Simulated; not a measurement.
# Cs3Y: reading a single point

```
Cs Y
1.0
     5.41367    0.01217    0.07332
     0.01217    5.34128    0.00561
     0.07332    0.00561    5.47757
Cs Y
3 1
Cartesian
  0.0583 2.6681 2.8186
  2.7005 0.1147 2.8487
  2.7001 2.8040 0.0743
  0.1223 5.2910 0.1495
```

Level: revPBE, no spin polarisation; 420 eV; 4×4×4 (shifted by 0, 0.5, 0.5 steps) mesh; fermi-dirac occupations (width 0.1 eV); the program, fixed geometry.

**Electronic structure.** It is a metal, with about 8.9 states/eV a cell as the mean within 0.25 eV of the Fermi level.
**Contacts.** Cs–Y at 3.58 Å: least valence density 0.09 e/Å³ and ELF 0.12 there. Cs–Cs at 3.67 Å: least valence density 0.07 e/Å³ and ELF 0.05 there. Both are smooth PAW fields, read partly inside the augmentation spheres.
**Forces.** The largest is on Y4: 0.40 eV/Å, components (-0.29, 0.24, -0.14). It makes 158° with the line to a nearest neighbour, Cs3 at 3.58 Å, pointing away from it.
**Formation energy.** 1.29 eV an atom against the elements' usual phases (free molecules for gases, crystals otherwise, with no correction for O₂ or N₂), so at this geometry it isn't bound against them. Relaxing would lower it.

Origin: a cell with some sites substituted, so it need not be a known compound. Caveats: many states at the Fermi level without spin polarisation, so a magnetic state may lie lower; forces of this functional can be a tenth off on these datasets.

Run time: the run behind this (4 atoms in its input) needed 14 s on 2 threads (processor not recorded). The program was a development build.
